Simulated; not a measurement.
Elements on the sites of an ideal zinc blende lattice, at a guessed lattice constant:

```
N Al Tl
1.0
    -4.71118    4.71118    0.00000
    -4.71118    0.00000    4.71118
     0.00000    4.71118    4.71118
N Al Tl
8 4 4
Cartesian
  -8.2446 5.8890 5.8890
  -5.8890 3.5334 5.8890
  -5.8890 5.8890 3.5334
  -8.2446 8.2446 8.2446
  -3.5334 3.5334 3.5334
  -5.8890 5.8890 8.2446
  -5.8890 8.2446 5.8890
  -3.5334 5.8890 5.8890
  -2.3556 0.0000 2.3556
  -4.7112 2.3556 2.3556
  -2.3556 2.3556 4.7112
  -4.7112 4.7112 4.7112
  0.0000 0.0000 0.0000
  -2.3556 2.3556 0.0000
  0.0000 2.3556 2.3556
  -2.3556 4.7112 2.3556
```

Cell and atoms were relaxed without symmetry on coarser meshes and computed once more. Computed with an electronic-structure code, DFT PBE, scalar-relativistic, plane waves, PAW.

Cutoff 420 eV; k points 6×6×6 on the computed 16-atom cell (Γ-centred); Gaussian smearing, width 0.10 eV; no spin polarisation.

The relaxation ran on 3×3×3 k points with a smearing of 0.1 eV, from sites shaken by 0.02 Å.

Q: What does the relaxation give?

A: A volume of 14.05 Å³/atom and no gap on the mesh. It lies 0.02 eV/atom below the elements' standard states (static lattices, no corrections for gases). The atoms leave their sites by 0.17 Å (root mean square) and 0.26 Å at most, and the cell stretches by up to 2.2 % at fixed volume.

```
CELL_PARAMETERS angstrom
-4.77323 4.77317 0.00002
-4.87979 -0.10653 4.87977
-0.00003 4.77316 4.77320
ATOMIC_POSITIONS crystal
N 0.89032 0.82864 0.38999
N 0.39031 0.82864 0.38999
N 0.86320 0.40998 0.36289
N 0.89030 0.82864 0.89001
N 0.36319 0.40999 0.36289
N 0.39031 0.82863 0.89001
N 0.86319 0.40999 0.86289
N 0.36319 0.40999 0.86289
Al 0.99942 0.50130 0.99912
Al 0.49943 0.50130 0.99912
Al 0.99942 0.50130 0.49913
Al 0.49942 0.50131 0.49912
Tl 0.99693 0.00878 0.99660
Tl 0.49691 0.00882 0.99660
Tl 0.99691 0.00882 0.49661
Tl 0.49692 0.00880 0.49661
```

Spin-orbit coupling is left out, which matters for the bands of heavy elements.

Cost: 2 runs of about 7.6 core-minutes in all (earlier runs that led there not counted), on Arm Neoverse V1 (shared hosts).